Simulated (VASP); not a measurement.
Wanted: the native input for a VASP 6.6.1 run.

```yaml
Task: density of states
Functional: PBE
Potentials_or_basis: VASP PAW PBE potentials, release 64 (Zn, Sn_d, N)
Cutoff: 520 eV
k_mesh: 10 × 10 × 4
Occupations: gaussian, width 0.1 eV
Spin: no spin polarisation
k_mesh_for_the_DOS: 15 × 15 × 6
Occupations_for_the_DOS: tetrahedron
Further_INCAR_settings: ALGO = Normal; EDIFF = 1e-06; NBANDS = 32
```

The system is Zn2SnN2.

```
Zn Sn N
1.0
     3.37841    0.00000    0.00000
    -1.68920    2.92579    0.00000
     0.00000    0.00000    8.31100
Zn Sn N
2 1 2
Direct
  0.33333 0.66667 0.29919
  0.33333 0.66667 0.70081
  0.00000 0.00000 0.00000
  0.00000 0.00000 0.26519
  0.00000 0.00000 0.73481
```

The cell was built by a generator and needn't be a form met in nature.

The input as run:

POSCAR

```
Zn2SnN2                                 
1.0
    3.3784099202      0.0000000000      0.0000000000
   -1.6892049601      2.9257888188      0.0000000000
    0.0000000000      0.0000000000      8.3109959123
  Zn              Sn              N             
     2     1     2
Direct
     0.3333333300000021    0.6666666699999979    0.2991904016967991
     0.3333333300000021    0.6666666699999979    0.7008095983032009
     0.0000000000000000    1.0000000000000000    1.0000000000000000
     1.0000000000000000    1.0000000000000000    0.2651875807088335
     1.0000000000000000    1.0000000000000000    0.7348124192911666
```

INCAR.step1

```
SYSTEM = Zn2SnN2
ALGO     = Normal         ! electronic algorithm
EDIFF    = 1E-6           ! SCF threshold, eV
ENCUT    = 520            ! plane-wave cutoff, eV
GGA      = PE             ! functional
ISIF     = 2              ! what is computed and relaxed
ISMEAR   = 0              ! smearing method
KPAR     = 4            
LASPH    = .TRUE.         ! aspherical terms in the spheres
LCHARG   = .TRUE.         ! write CHGCAR
LREAL    = .FALSE.        ! projectors in reciprocal space
LWAVE    = .FALSE.        ! write WAVECAR
NBANDS   = 32             ! bands
NELM     = 60             ! most SCF steps
PREC     = Accurate       ! precision mode
SIGMA    = 0.1            ! smearing width, eV
```

KPOINTS.step1

```
k-points
0
G
  10 10 4
  0 0 0
```

INCAR.step2

```
SYSTEM = Zn2SnN2
ALGO     = Normal         ! electronic algorithm
EDIFF    = 1E-6           ! SCF threshold, eV
ENCUT    = 520            ! plane-wave cutoff, eV
GGA      = PE             ! functional
ICHARG   = 11             ! starting density
ISIF     = 2              ! what is computed and relaxed
ISMEAR   = -5             ! smearing method
KPAR     = 4            
LASPH    = .TRUE.         ! aspherical terms in the spheres
LCHARG   = .FALSE.        ! write CHGCAR
LORBIT   = 11             ! projections on sites
LREAL    = .FALSE.        ! projectors in reciprocal space
LWAVE    = .FALSE.        ! write WAVECAR
NBANDS   = 32             ! bands
NEDOS    = 2001           ! points of the DOS
NELM     = 60             ! most SCF steps
PREC     = Accurate       ! precision mode
SIGMA    = 0.1            ! smearing width, eV
```

KPOINTS.step2

```
k-points
0
G
  15 15 6
  0 0 0
```

Potentials or basis: VASP PAW PBE potentials, release 64 (Zn, Sn_d, N).

The run is started by

```bash
$ cat potpaw_PBE.64/Zn/POTCAR potpaw_PBE.64/Sn_d/POTCAR potpaw_PBE.64/N/POTCAR > POTCAR
$ cp INCAR.step1 INCAR
$ cp KPOINTS.step1 KPOINTS
$ mpirun -np 4 vasp_std > vasp.out
$ cp INCAR.step2 INCAR
$ cp KPOINTS.step2 KPOINTS
$ mpirun -np 4 vasp_std > vasp.out
```

It gave:

```
Valence electrons inside the program's atomic spheres : Zn 10.90; Sn 12.19; N 3.63
```

Wall time 100 s on 4 MPI ranks on Intel(R) Xeon(R) Platinum 8488C (Sapphire Rapids) (shared host), peak memory 0.39 GiB a rank.
